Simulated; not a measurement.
# AlB2-type ThGe2

Level of theory: DFT, PBE, scalar-relativistic, no spin polarisation; plane waves to 420 eV with PAW datasets, 10×10×8 k-mesh, Gaussian smearing of 0.05 eV; PAW files: the program's generated set soft_2.

```
Th Ge
1.0
     4.44978    0.00000    0.00000
    -2.22489    3.85362    0.00000
     0.00000    0.00000    4.03209
Th Ge
1 2
Direct
  0.00000 0.00000 0.00000
  0.33333 0.66667 0.50000
  0.66667 0.33333 0.50000
```

The structure was built from a prototype; whether the compound forms in it isn't claimed.

The run above is the reference. The same cell was run again with other input settings; several of them aren't fit for production, so the rows show the settings' effect and aren't properties of the material.

```tsv
keys changed	outcome	ΔE (meV/atom)	P (GPa)	gap on the mesh (eV)	cell moment (μB)	largest force component (eV/Å)	SCF iterations	rough core-seconds	new warnings
none (reference)	converged	0.0	0.0	metal	–	0.000	–	–	–
hamiltonian.xc: "pbe" → "rpbe"; hamiltonian.dispersion: "d3bjatm"; basis.ecutwfc: 420 → "14.7 Ry"	converged	–	-18.7	metal	–	0.000	8	5	cutoff below recommended
hamiltonian.hubbard: {"sites": [{"species": "Th", "l": "f", "u_eff": 6.0}], "double_counting": "amf"}; basis.ecutrho_ratio: 4 → 8	converged	–	0.0	metal	–	0.000	8	20	filled band counts differ across k points
scf.occupations.width: 0.05 → 0.001	converged	0.2	0.0	metal	–	0.000	6	11	–
hamiltonian.xc: "pbe" → "revpbe"	converged	–	1.3	metal	–	0.000	7	15	–
scf.eigensolver.kind: "davidson"; basis.precision: "f64"; scf.n_extra_bands: 4	converged	0.0	0.0	metal	–	0.000	9	17	–
scf.mixing.preconditioner: "local_kerker"	converged	0.0	0.0	metal	–	0.000	6	14	–
```

ΔE is the energy with the smearing extrapolated to zero. It is left out where the change alters the Hamiltonian or the spin treatment. The varied runs start from atomic densities (corrected by the program's trained start where that serves), with the default search for lower states unless a row changes it.

(1) What happens with these changes: scf.occupations.width: 0.05 → null; scf.occupations.method: "gaussian" → "tetrahedron_uncorrected"; scf.eigensolver.kind: "davidson"?

(2) What happens with these changes: hamiltonian.xc: "pbe" → "pbesol"?

Answers:

(1) outcome converged, ΔE (meV/atom) 14.2, P (GPa) 0.0, gap on the mesh (eV) metal, largest force component (eV/Å) 0.000, SCF iterations 7, rough core-seconds 17, new warnings band table not solved further.

(2) outcome converged, P (GPa) -3.6, gap on the mesh (eV) metal, largest force component (eV/Å) 0.000, SCF iterations 7, rough core-seconds 12.

Changing scf.mixing.preconditioner only steers the path to self-consistency, so the energy stays within 0.5 meV/atom.

The pair part of a dispersion correction pulls inward (a three-body part mostly pushes out), and in metals and ionic crystals with large ions it often overbinds.

1 further run (cut off, refused for memory, with changed atoms or starts, or in doubt) is left out.

Of the reference: Spin–orbit coupling, which matters for such heavy elements, is left out.

Hardware for the timed runs behind this: 2 threads of Intel Xeon Platinum 8259CL (Skylake/Cascade Lake). The hosts were shared with other jobs. The program was a development build.
